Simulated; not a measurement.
Levels of theory for Sr2SeO (ordering on rocksalt)

All numbers come from a PAW code. Note: simulated data, non-magnetic, for a generated structure that need not be the stable one.

The cell is Sr2SeO as one 4-atom ordering (R-3m) on the rocksalt lattice; cell and atoms were relaxed with r2SCAN. Space group R-3m (No. 166), trigonal; conventional cell a = 4.012 Å, c = 20.077 Å, 23.33 Å³ an atom. O has 6 Sr at 2.71 Å; Se has 6 Sr at 3.02 Å; Sr has 3 O at 2.71 Å and 3 Se at 3.02 Å.

```cif
data_structure
_symmetry_space_group_name_H-M 'R-3m:H'
_symmetry_Int_Tables_number 166
_cell_length_a 4.0123
_cell_length_b 4.0123
_cell_length_c 20.0773
_cell_angle_alpha 90.000
_cell_angle_beta 90.000
_cell_angle_gamma 120.000
_cell_volume 279.91
loop_
_atom_site_label
_atom_site_type_symbol
_atom_site_symmetry_multiplicity
_atom_site_Wyckoff_symbol
_atom_site_fract_x
_atom_site_fract_y
_atom_site_fract_z
_atom_site_occupancy
O1 O 3 a 0.00000 0.00000 0.00000 1
Se1 Se 3 b 0.33333 0.66667 0.16667 1
Sr1 Sr 6 c 0.00000 0.00000 0.26341 1
```

Relaxed lattice by functional, symmetry kept:
```csv
functional,k mesh,a (Å),c (Å),volume (Å³/atom)
PBE,6×6×6,4.032,20.221,23.72
r2SCAN,6×6×6,4.012,20.077,23.33
```

On this one geometry the levels give:
```tsv
level	k mesh	gap (eV)	kind	edges	least direct gap (eV)
PBE	8×8×8	1.97	indirect	Γ → F	2.31
PBE+SOC	8×8×8	1.85	indirect	Γ → F	2.19
r2SCAN	8×8×8	2.38	indirect	Γ → F	2.89
G0W0@PBE (278 empty bands, 120 eV, 4×4×4)	4×4×4	3.31	–	Γ → F (mesh)	–
```
PBE: smearing of 0.02 eV; the others have fixed occupations.
Wave cutoffs: 420 eV, 500 eV (r2SCAN).
The G0W0 gap is PBE's gap over the path plus the quasiparticle shift read on the mesh. The G0W0 figures hold for the stated bands, cutoff and mesh and aren't extrapolated.

With r2SCAN the valence top lies at Γ and the conduction bottom at F, 2.38 eV higher; the smallest vertical gap, at Γ, is 2.89 eV. Spin-orbit coupling changes the PBE gap by -0.12 eV, to 1.85 eV.

Spin-orbit coupling moves the least or the direct gap by up to 0.12 eV, so it has to be included where a tenth of an eV counts. All these functionals give a gap of the same kind, indirect.

Only the levels marked +SOC include spin-orbit coupling.

Timing: 6 timed runs behind this (inputs of 4 atoms) took 20 s to 8.5 min of wall time each (median 57 s), on 2 threads of Intel Xeon at 2.5 GHz (Skylake/Cascade Lake). Of these: PBE band structure, 20 s; r2SCAN single point, 38 s; PBE relaxation, 48 s; r2SCAN relaxation, 89 s. Launch command: `dft run input.yaml --threads 2 --pin off --max-ram 2211MiB --backend cpu --events-out ev --progress --plain --runs-dir out`. The times give a sense of scale, and aren't a controlled comparison. The hosts were shared with other jobs. The program was a development build.
